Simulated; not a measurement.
This is a single-point calculation with the program on MgZnO2 as one 4-atom ordering (R3m) on the zincblende lattice; the level of theory is r2SCAN. The cell was relaxed with r2SCAN and then strained (epitaxial -0.4 % in the xy plane, free normal strain +0.31 %), with the atoms relaxed again with r2SCAN; k points keep the names of the unstrained zone.

Input (YAML):
```yaml
crystal:
  lattice:
    - [1.6073020899, 0.9279762943, 5.2526182599]
    - [-1.6073020899, 0.9279762943, 5.2526182599]
    - [0.0, -1.8559525886, 5.2526182599]
  atoms:
    - { symbol: Mg, position: [1.001039991, 0.001039991, 0.001039991] }
    - { symbol: Zn, position: [0.4989324341, 0.4989324341, 0.4989324341] }
    - { symbol: O, position: [0.3740459956, 0.3740459956, 0.3740459956] }
    - { symbol: O, position: [0.8759815791, 0.8759815791, 0.8759815791] }
kpoints:
  mp_grid: { grid: [10, 10, 10] }
  band_path:
    path:
      - [0.0, 0.0, 0.0]
      - [-0.5, -0.5, -0.5]
      - [-0.5, -0.1877723587, -0.8122276413]
      - [-0.1877723587, 0.1877723587, -0.5]
      - [0.0, 0.0, -0.5]
      - [0.0, 0.3438861794, -0.3438861794]
      - [-0.3438861794, 0.0, -0.6561138206]
      - [-0.5, 0.0, -0.5]
    npoints: 1
hamiltonian:
  xc: r2scan
scf:
  occupations: { method: fixed }
  n_extra_bands: 5
output:
  forces: true
  stress: true
  eigenvalues: true
  write_density: true
  write_potential: true
  elf: true
  volumetric_format: npy
```

Command: `dft run input.yaml --threads 4 --pin off --max-ram 3686MiB --backend cpu --events-out ev --progress --plain --runs-dir out`.

The log, with set-up remarks and timings taken out:
```
Functional definition: r2SCAN
Crystal: 4 atoms, lattice volume = 47.007 Å³
Basis set: ecut = 500 eV, 1201 PW (Γ), FFT grids on a1−a2, a2, −a2+a3
Bands: 22, of which v1, the nominal top of the filled ones, is band 17 counted from 1 (16 counted from 0)
Symmetry: 6 space group operations
Space group: R3m (ITA 160)
k-points: 116 of 1000 (time reversal used)
SCF iter   1: HF=-6392.916903 eV  Δρ=1.54e-2  dr2=5.56e-2
preconditioner: auto → none  [insulator: Δε(μ)=2.368 eV  ℏωp=27.6 eV]
SCF iter   2: HF=-6392.980887 eV  Δρ=4.27e-3  dr2=5.12e-3
SCF iter   3: HF=-6392.978400 eV  Δρ=3.36e-3  dr2=2.00e-3
SCF iter   4: HF=-6392.978436 eV  Δρ=1.20e-3  dr2=5.43e-4
SCF iter   5: HF=-6392.978354 eV  Δρ=2.51e-4  dr2=1.65e-5
SCF iter   6: HF=-6392.978352 eV  Δρ=6.00e-5  dr2=1.12e-6
SCF iter   7: HF=-6392.978352 eV  Δρ=3.62e-5  dr2=3.87e-7
SCF iter   8: HF=-6392.978352 eV  Δρ=8.52e-6  dr2=2.15e-8
SCF 1 converged in 8 iterations: F = -6392.978352 eV  dr2 = 2.15e-8
SCF converged after 8 iterations
Free energy (F): -6392.978352 eV
Fermi energy:    6.088385 eV
--- Forces (eV/Å), atoms counted from 1 ---
  atom   1  Mg      0.00000      0.00000    -0.00286
  atom   2  Zn      0.00000      0.00000      0.00258
  atom   3  O       0.00000      0.00000      0.00161
  atom   4  O       0.00000      0.00000    -0.00136
--- Stress (GPa, compression-positive) ---
        1.064136       0.000000       0.000000
        0.000000       1.064136       0.000000
        0.000000       0.000000      -0.043903
  P = ⅓ Tr σ = 0.6948 GPa (6.948 kbar)
```

The file bands.tsv (bands near the Fermi energy, numbered from 0, rounded):
```tsv
# k_distance	band_12	band_13	band_14	band_15	band_16	band_17	band_18	band_19	band_20
# fermi_ev = 6.088385
# [0, 0, 0] at k_distance = 0.000000
# [-0.5, -0.5, -0.5] at k_distance = 0.598100
# [-0.5, -0.1877723587, -0.8122276413] at k_distance = 1.818645
# [-0.1877723587, 0.1877723587, -0.5] at k_distance = 2.242213
# [0, 0, -0.5] at k_distance = 2.976243
# [0, 0.3438861794, -0.3438861794] at k_distance = 3.678248
# [-0.3438861794, 0, -0.6561138206] at k_distance = 4.083333
# [-0.5, 0, -0.5] at k_distance = 4.693606
# levels_relative_to = fermi_ev
0.000	-1.347	-1.347	-0.300	0.000	0.000	2.224	7.775	9.154	14.110
0.598	-1.471	-1.337	-1.337	-0.039	-0.039	4.265	5.452	12.239	12.397
1.819	-3.449	-2.603	-1.928	-1.518	-1.341	7.875	7.945	9.209	10.350
2.242	-3.449	-2.603	-1.928	-1.518	-1.341	7.875	7.945	9.209	10.350
2.976	-3.017	-2.291	-1.808	-1.614	-1.022	7.210	7.376	9.552	10.981
3.678	-3.417	-2.681	-1.935	-1.517	-1.372	7.839	8.134	9.171	10.380
4.083	-3.417	-2.681	-1.935	-1.517	-1.372	7.839	8.134	9.171	10.380
4.694	-3.035	-2.034	-1.965	-0.883	-0.790	5.993	7.274	8.965	11.744
```
In order the rows are Γ, T, H₂, H₀, L, S₀, S₂, F.

Planar averages along the third cell vector, from rho_z.tsv and v_z.tsv (valence density with its augmentation; electrostatic potential energy of an electron, of which only differences have a meaning):

| z (Å) | ρ (e/Å³) | v_es (eV) |
| --- | --- | --- |
| 0.00 | 1.080 | 1.43 |
| 0.23 | 0.953 | 2.31 |
| 0.46 | 0.740 | 3.57 |
| 0.70 | 0.531 | 4.73 |
| 0.93 | 0.399 | 5.07 |
| 1.16 | 0.372 | 4.72 |
| 1.39 | 0.424 | 4.03 |
| 1.62 | 0.517 | 3.15 |
| 1.86 | 0.638 | 2.33 |
| 2.09 | 0.802 | 1.79 |
| 2.32 | 1.011 | 1.62 |
| 2.55 | 1.198 | 1.84 |
| 2.79 | 1.235 | 2.38 |
| 3.02 | 1.066 | 3.13 |
| 3.25 | 0.790 | 4.05 |
| 3.48 | 0.552 | 4.74 |
| 3.71 | 0.421 | 4.76 |
| 3.95 | 0.386 | 4.44 |
| 4.18 | 0.413 | 4.03 |
| 4.41 | 0.482 | 3.44 |
| 4.64 | 0.595 | 2.66 |
| 4.87 | 0.755 | 1.79 |
| 5.11 | 0.935 | 1.16 |
| 5.34 | 1.067 | 1.02 |

With r2SCAN the gap is 2.22 eV and direct, at Γ. The mean pressure at these positions is +0.69 GPa, compression counted positive.

Spin-unpolarised throughout. Whether this structure exists isn't addressed.

The r2SCAN single point behind this (4 atoms in its input) needed 8 s of wall time on 4 threads (processor not recorded). The program was a development build.
